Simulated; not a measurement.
## One structure type, 3 elements: LuVO4, YVO4, VBiO4

Method: Kohn–Sham DFT, r2SCAN, plane waves and PAW, scalar-relativistic, 500 eV cutoff. The cells come from the COD, with the atoms relaxed (PBE, cell held). Calculated pressures reach 4 GPa in size and forces 0.3 eV/Å in them. Spin–orbit coupling is left out, which moves gradients at and beside heavy atoms (Bi, Lu) by some per cent and at some sites by far more. All compounds take space group I4_1/amd with the same Wyckoff sites and nearly the same cell shape, and differ in the element M (Lu, Y, Bi). Sites are named by their Wyckoff letter. V_zz in 10²¹ V/m².

```tsv
M	compound	source	cell edges (Å)	first shell of O on h	O on h: V_zz (η)	V on b: V_zz (η)	M on a: V_zz (η)
Lu	LuVO4	COD, relaxed	7.040, 6.280	1 V at 1.72 Å; also 2 Lu at 2.25–2.43 Å	?	?	?
Y	YVO4	COD, relaxed	7.120, 6.289	1 V at 1.71 Å; also 2 Y at 2.29–2.44 Å	2.02 (0.72)	-3.95 (0.00)	4.72 (0.00)
Bi	VBiO4	COD, relaxed	7.303, 6.584	1 V at 1.73 Å; also 2 Bi at 2.39–2.56 Å	-3.44 (0.71)	-3.35 (0.00)	13.32 (0.00)
```

**Question.** Estimate the values withheld for LuVO4.

**Answer.** O on h: 2.16 (0.87); V on b: -3.54 (0.00); Lu on a: 14.52 (0.00).

Run times: 3 timed runs behind this (inputs of 12 atoms) took 21 to 36 s of wall time each, on one thread of various Arm Neoverse and Intel Xeon processors. Launch command: `dft run input.yaml --threads 1 --pin off --max-ram 2560MiB --backend cpu --events-out ev --progress --plain --runs-dir out`. The hosts were shared, so the times are rough. The program was a development build.
